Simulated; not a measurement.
# NiTe2: a single-point run

Aim: a sound single-point run of NiTe2. The structure is shown as the input types it. The cell is built on a prototype (CdI2 type) and needn't be the phase found in nature.

Computed with an electronic-structure code (density functional or hybrid calculation with the settings of its input, plane waves (as first typed), unless a step's input says otherwise).

3 further runs of the same task are left out: 1 for a known fault of the program, 2 that didn't finish.

**1. The starting structure**

It takes space group P-3m1 (No. 164, trigonal). Conventional cell: a = 3.844 Å, b = 3.844 Å, c = 5.313 Å, α = 90.00°, β = 90.00°, γ = 120.00°. Ni (site symmetry -3m) is surrounded by 6 Te at 2.57 Å. Te (site symmetry 3m) has 3 Ni at 2.57 Å as nearest neighbours.

Coordinates:

```cif
data_structure
_symmetry_space_group_name_H-M 'P-3m1'
_symmetry_Int_Tables_number 164
_cell_length_a 3.8441
_cell_length_b 3.8441
_cell_length_c 5.3129
_cell_angle_alpha 90.000
_cell_angle_beta 90.000
_cell_angle_gamma 120.000
_cell_volume 67.99
loop_
_atom_site_label
_atom_site_type_symbol
_atom_site_symmetry_multiplicity
_atom_site_Wyckoff_symbol
_atom_site_fract_x
_atom_site_fract_y
_atom_site_fract_z
_atom_site_occupancy
Ni1 Ni 1 a 0.00000 0.00000 0.00000 1
Te1 Te 2 d 0.33333 0.66667 0.24526 1
```

**2. Input and run**

Contents of input.yaml:

```yaml
crystal:
  lattice:
    - [3.8441491712, 0.0, 0.0]
    - [-1.9220745856, 3.3291308382, 0.0]
    - [0.0, 0.0, 5.3128833848]
  atoms:
    - { symbol: Ni, position: [0.0, 0.0, 0.0] }
    - { symbol: Te, position: [0.3333333333, 0.6666666667, 0.2452616589] }
    - { symbol: Te, position: [0.6666666667, 0.3333333333, 0.7547383411] }
kpoints:
  mp_grid: { grid: [6, 6, 4] }
hamiltonian:
  xc: pbe
scf:
  occupations: { method: fermi_dirac, width: 0.02 }
  n_extra_bands: 4
  max_iter: 88
output:
  forces: true
  stress: true
  eigenvalues: true
basis:
  ecutwfc: 160
```

The run is started by

```sh
$ dft run input.yaml --threads 4 --pin off --max-ram 3686MiB --backend cpu --events-out ev --progress --plain --runs-dir out
```

What it wrote:

```text
Warning: basis.ecutwfc = 160 eV is below the records' recommended 420 eV, and the density's cutoff is lower with it unless basis.ecutrho_ratio is high enough to keep the records' density cutoff: compare with a run at a higher cutoff
Warning: RAYON_NUM_THREADS=4 ignored (pool sized by the plan → 4); use --threads N
scf.n_extra_bands = 4 over 25 filled bands (N_el = 50.0): the run solves 29 bands
Engine: dft, aarch64-unknown-linux-gnu
Pseudopotentials: kind: paw
Pseudopotential: Ni, paw, valence charge 18, recommended cutoff 420 eV (normal), Ni.paw
Pseudopotential: Te, paw, valence charge 16, recommended cutoff 420 eV (normal), Te.paw
Functional definition: PBE
  parameter kappa = 0.804
  parameter beta = 0.06672455060314922
  exchange = pbe_x(kappa = kappa, mu = beta*pi^2/3)
  correlation = pbe_c(beta = beta)
Crystal: 3 atoms, lattice volume = 67.993 Å³
Basis set: ecut = 160 eV, 299 PW (Γ), exchange–correlation on 32×32×48 points (8 copies of the dense FFT grid, shifted against one another)
Bands: 29, of which v1, the nominal top of the filled ones, is band 25 counted from 1 (24 counted from 0)
Symmetry: 12 space group operations
Space group: P-3m1 (ITA 164), of the structure as read, at distance tolerance 4.1e-5 Å
k-points: 24 of 144
Non-local potential: Ni, projectors of the file, l = 0: 3, l = 1: 2, l = 2: 3, l = 3: 1
Non-local potential: Te, projectors of the file, l = 0: 2, l = 1: 2, l = 2: 2, l = 3: 2
PAW form: soft (Blöchl's): semilocal exchange-correlation on the pseudo side does not see the compensation charge
PAW one-centre angular grid: Ni, 590 points (default); XC on 64 Gauss nodes
PAW one-centre angular grid: Te, 590 points (default); XC on 64 Gauss nodes
Initial density: superposition of atomic densities (neutral atoms: chi_scale 0, normalization atom), corrected by the library's trained network
Initial wavefunctions: pseudopotential atomic-orbital guess
Functional: x = pbe(κ = 0.804, μ = 0.2195149727645171), c = pbe(β = 0.06672455060314922)
SCF iter   1: F=—  HF=-19693.418903 eV  |F-HF|=—  |Δ(HF+E_count)|=         —  Δρ=5.05e-1  dr2=1.07e2  ethr=1.77e-3  ⟨swp⟩=5.4  Hψ=2389  notcnv=0
preconditioner: auto → LDOS  [metal: Δε(μ)=0.014 eV  Ē_g=7.752 eV  σ=0.020 eV  W_gap=0.17  n_scr=22 (ndim 8)  ℏωp=21.1 eV  f_vac=0.038  D(μ)=4.51/eV (n_scr^D=40)  β→1.0]
SCF iter   2: F=—  HF=-19685.414207 eV  |F-HF|=—  |Δ(HF+E_count)|=    8.00e0  Δρ=4.34e-1  dr2=5.87e1  ethr=1.77e-3  ⟨swp⟩=3.2  Hψ=1950  notcnv=0
SCF iter   3: F=—  HF=-19667.545436 eV  |F-HF|=—  |Δ(HF+E_count)|=    1.79e1  Δρ=1.44e-1  dr2=1.26e1  ethr=1.77e-3  ⟨swp⟩=3.5  Hψ=1911  notcnv=0  defer=2
SCF iter   4: F=—  HF=-19665.986327 eV  |F-HF|=—  |Δ(HF+E_count)|=    1.56e0  Δρ=6.04e-2  dr2=2.54e0  ethr=1.77e-3  ⟨swp⟩=2.8  Hψ=1528  notcnv=0  defer=4
SCF iter   5: F=—  HF=-19665.675093 eV  |F-HF|=—  |Δ(HF+E_count)|=   3.11e-1  Δρ=1.46e-2  dr2=1.48e-1  ethr=1.77e-3  ⟨swp⟩=2.0  Hψ=1158  notcnv=0  defer=3
SCF iter   6: F=—  HF=-19665.643404 eV  |F-HF|=—  |Δ(HF+E_count)|=   3.17e-2  Δρ=4.03e-3  dr2=9.75e-3  ethr=2.96e-4  ⟨swp⟩=2.1  Hψ=1381  notcnv=0  defer=2
SCF iter   7: F=—  HF=-19665.643647 eV  |F-HF|=—  |Δ(HF+E_count)|=   2.43e-4  Δρ=1.14e-3  dr2=6.75e-4  ethr=1.95e-5  ⟨swp⟩=2.0  Hψ=891  notcnv=0  defer=2
SCF iter   8: F=—  HF=-19665.643592 eV  |F-HF|=—  |Δ(HF+E_count)|=   5.45e-5  Δρ=1.82e-4  dr2=1.78e-5  ethr=1.35e-6  ⟨swp⟩=1.1  Hψ=698  notcnv=0  defer=2
SCF iter   9: F=—  HF=-19665.643160 eV  |F-HF|=—  |Δ(HF+E_count)|=   4.32e-4  Δρ=6.29e-5  dr2=2.25e-6  ethr=3.57e-8  ⟨swp⟩=2.0  Hψ=952  notcnv=0  defer=2
SCF iter  10: F=—  HF=-19665.643160 eV  |F-HF|=—  |Δ(HF+E_count)|=   1.40e-7  Δρ=3.04e-5  dr2=6.02e-7  ethr=4.50e-9  ⟨swp⟩=2.1  Hψ=852  notcnv=0  defer=2
SCF iter  11: F=-19665.643160 eV  HF=-19665.643160 eV  |F-HF|=1.52e-9  |Δ(HF+E_count)|=   5.37e-8  Δρ=2.30e-6  dr2=2.80e-9  ethr=2.00e-10  ⟨swp⟩=3.1  Hψ=2012  notcnv=0
SCF 1 converged in 11 iterations: F = -19665.643160 eV  dr2 = 2.80e-9
SCF converged after 11 iterations
Free energy (F): -19665.643160 eV
Harris-Foulkes:  -19665.643160 eV  (|F-HF|=1.52e-9)
Internal energy: -19665.640120 eV  (E = F + TS)
E sigma→0 (E₀):  -19665.641640 eV
Entropy (-TS):   -0.003040 eV (-1.013 meV/atom)
Fermi energy:    11.775706 eV
--- Per-component energies (eV) ---
  E_band       = -960.218035
  E_kinetic    = 888.698404
  E_local      = -7013.900868  (includes V_loc(G=0)·N_el)
  E_nonlocal   = 42.824317
  E_hartree    = 3473.804009
  E_xc         = -374.698208
  E_vxc        = -369.312943  (∫ρ·V_xc dr)
  E_paw        = -10986.409535  (= ΣΔE_a)
  E_vpaw       = -1455.980633  (= ΣTr[D̂ρ^β])
  E_aug_tail   = -0.150065  (compensation charges beyond the density's cutoff)
  E_ewald      = -5695.808175
  E_smearing   = -0.003040  (= −TS)
  E_closure    = 0.000000  (closes the sum)
  Σ components = -19665.643160   (vs F -19665.643160, Δ=0.00e0)
--- Forces (eV/Å), atoms counted from 1 ---
  atom   1  Ni    -0.00000000     0.00000000     0.00000000
  atom   2  Te    -0.00000000    -0.00000000     2.60341743
  atom   3  Te     0.00000000     0.00000000    -2.60341743
  max |Σ_I F_I| component: 1.16e-18 eV/Å
--- Stress (GPa, compression-positive) ---
       19.950247      -0.000000      -0.000000
       -0.000000      19.950247       0.000000
       -0.000000      -0.000000      24.006457
  P = ⅓ Tr σ = 21.3023 GPa (213.023 kbar)
--- Band table (eV; the first three rows and the last of 24) ---
  k-point 0: bands = ["-99.6661", "-57.1579", "-56.5279", "-56.5279", "-29.8816", "-29.8816", "-29.1170", "-28.2358", "-28.2358", "-27.7577", "-27.5846", "-27.5846", "-27.0212", "-27.0212", "-2.2932", "0.5704", "6.1834", "8.5531", "8.5531", "9.8735", "9.8735", "10.1072", "12.3866", "12.3866", "12.9245", "12.9245", "13.8280", "16.4889", "17.5352"]
  k-point 1: bands = ["-99.5486", "-56.5634", "-56.4145", "-56.4145", "-29.6227", "-29.6227", "-28.2109", "-28.2109", "-27.5144", "-27.3980", "-27.3980", "-26.9607", "-26.9597", "-26.9597", "-2.0411", "-0.0212", "7.3633", "8.7429", "8.7429", "10.0596", "10.0596", "11.6561", "12.1455", "12.1455", "12.6174", "13.1842", "13.1842", "16.8825", "18.1947"]
  k-point 2: bands = ["-99.4196", "-56.2446", "-56.2446", "-56.1022", "-28.3284", "-28.3284", "-28.2166", "-28.2166", "-27.3668", "-27.1042", "-26.9009", "-26.9009", "-26.7975", "-26.7975", "-1.5598", "-0.7830", "9.3522", "9.6216", "9.6216", "10.1791", "10.7835", "10.7835", "11.9006", "11.9006", "11.9655", "13.6298", "13.6298", "17.6223", "18.4731"]
  k-point 23: bands = ["-99.8155", "-57.5815", "-57.5815", "-56.8144", "-29.5164", "-29.3867", "-29.3867", "-29.3699", "-29.3627", "-29.3627", "-29.2732", "-29.0233", "-28.1107", "-28.1107", "-0.0166", "-0.0166", "6.6865", "6.6865", "7.2398", "8.2186", "8.2186", "8.5145", "9.1134", "9.1134", "9.9599", "13.3777", "13.3777", "19.5669", "19.5669"]
```

Wall time 0.46 s (4 threads of an Arm CPU, shared host); peak memory 0.29 GiB.

**3. A second look at the input**

This run ends as converged, with warnings (cutoff below recommended). It gives a pressure of 21 GPa and a largest force of 2.6 eV/Å, which is large; a structure far from rest gives such values too, whatever the setting.

The suspect setting: basis.ecutwfc is 160. With so few plane waves the basis is incomplete by a wide margin. The potentials' recommended cutoff is 420 eV.

The test: delete basis.ecutwfc (the default then holds).

**4. Second run, to compare**

Other changes include scf.max_iter, output requests.

input.yaml, as its differences from that of step 2:

```diff
@@ -16,3 +16,2 @@
   n_extra_bands: 4
-  max_iter: 88
 output:
@@ -21,3 +20,5 @@
   eigenvalues: true
-basis:
-  ecutwfc: 160
+  write_density: true
+  write_potential: true
+  elf: true
+  volumetric_format: npy
```

The run is started by

```sh
$ dft run input.yaml --threads 4 --pin off --max-ram 3686MiB --backend cpu --events-out ev --progress --plain --runs-dir out
```

From the output:

```text
[...]
Basis set: ecut = 420 eV, 1313 PW (Γ), exchange–correlation on 54×54×72 points (8 copies of the dense FFT grid, shifted against one another)
[...]
k-points: 24 of 144
[...]
SCF iter   1: F=—  HF=-19800.282740 eV  |F-HF|=—  |Δ(HF+E_count)|=         —  Δρ=3.54e-3  dr2=5.76e-3  ethr=1.77e-3  ⟨swp⟩=6.5  Hψ=2990  notcnv=0
preconditioner: auto → LDOS  [insulator: Δε(μ)=0.175 eV  Ē_g=7.534 eV  σ=0.020 eV  W_gap=0.61  n_scr=22 (ndim 8)  ℏωp=21.1 eV  f_vac=0.014  D(μ)=3.83/eV (n_scr^D=34)  ε∞_Penn≈8.9  β→1.0]
SCF iter   2: F=—  HF=-19800.282695 eV  |F-HF|=—  |Δ(HF+E_count)|=   4.49e-5  Δρ=1.79e-3  dr2=1.76e-3  ethr=1.15e-5  ⟨swp⟩=2.0  Hψ=1340  notcnv=0  defer=2
[...]
SCF iter   6: F=—  HF=-19800.282605 eV  |F-HF|=—  |Δ(HF+E_count)|=   1.31e-5  Δρ=2.53e-5  dr2=2.92e-7  ethr=3.20e-8  ⟨swp⟩=2.0  Hψ=932  notcnv=0  defer=2
SCF iter   7: F=-19800.282606 eV  HF=-19800.282606 eV  |F-HF|=2.35e-9  |Δ(HF+E_count)|=   2.00e-7  Δρ=7.85e-6  dr2=4.40e-8  ethr=2.00e-10  ⟨swp⟩=10.3  Hψ=5406  notcnv=0
[...]
SCF converged after 7 iterations
Free energy (F): -19800.282606 eV
[...]
E sigma→0 (E₀):  -19800.280232 eV
[...]
Fermi energy:    12.426871 eV
[...]
  P = ⅓ Tr σ = 2.1349 GPa (21.349 kbar)
[...]
```

Run time: 1 s. Hardware: 4 threads of an Arm CPU, shared host; peak memory 0.39 GiB.

Density in a lattice plane of the grid's cell (edges 3.84 and 5.31 Å, at 0.000 of the third edge), which holds Ni.

Ten even steps from '0' (0.02 e/Å³) to '9' (60.69 e/Å³):
```
531000000000000013
100000000000000000
000000000000000000
000000000000000000
000000000000000000
000000000000000000
000000000000000000
000000000000000000
000000000000000000
000000000000000000
000000000000000000
000000000000000000
000000000000000000
000000000000000000
000000000000000000
000000000000000000
000000000000000000
100000000000000000
531000000000000013
962000000000000026
```
Columns run along the first of these edges and rows up along the second, over one cell in 18 and 20 even steps from the bottom left corner. Atoms in the plane (fractional): Ni at (0.00, 0.00).

ELF in the same plane.

Ten even steps from ' ' (0.02) to '@' (0.73):
```
##**==--::::--==========--::::--==**
++==--::::--++++++++++++++--::::--==
--::::::--++**##******####++--::::::
::::::--++**####******####**++--::::
::::::==++########**########++==::::
..::::--++**##############**++--::::
......::--++**##########**++--::....
      ..::--++**********++--::..    
        ..::::--======--::::..      
          ..::::------::::..        
        ..::::--======--::::..      
      ..::--++**********++--::..    
......::--++**##########**++--::....
..::::--++**##############**++--::::
::::::==++########**########++==::::
::::::--++**####******####**++--::::
--::::::--++####******##**++--::::::
++==--::::--++++++++++++++--::::--==
##**==--::::--==========--::::--==**
@@%%++--::::--------------::::--++%%
```
Columns run along the first of these edges and rows up along the second, over one cell in 18 and 20 even steps from the bottom left corner. Atoms in the plane (fractional): Ni at (0.00, 0.00).

Both are smooth fields of the valence electrons: close to the nuclei they are not physical.

Outside the cores ELF peaks at 0.67 beside Te, off the lines to its neighbours, 1.3 Å from Te.

| run | ending | energy change | pressure (GPa) | gap (eV) | force (eV/Å) | cycles | time |
| --- | --- | --- | --- | --- | --- | --- | --- |
| first try | converged | +44.88 eV/atom | 21.3 | 0.00 | 2.60 | 11 | 0.46 s |
| second try | converged | 0 | 2.1 | 0.00 | 0.18 | 7 | 1 s |

**5. Results**

| quantity | value |
| --- | --- |
| first try | converged, 11 SCF cycles |
| fault in the input | cutoff far too low |
| second try | converged, 7 SCF cycles |
| energy (zero set by the potentials) | -19800.2826 eV |
| pressure | 2.13 GPa |
| gap on the mesh | none (metal on this mesh) |
| largest force | 0.184 eV/Å |

**Reading.** Both runs converge, but the first lies +44.88 eV/atom from the second; on mending, the pressure goes from 21.3 to 2.1 GPa, the largest force goes from 2.60 to 0.18 eV/Å. The second, on usual settings, is the one to trust of the two, though its own convergence isn't tested here. The largest force in the second run is 0.184 eV/Å, so the atoms are not at their relaxed places. The reference leaves spin out although Ni can carry a moment, so its state need not be the lowest.
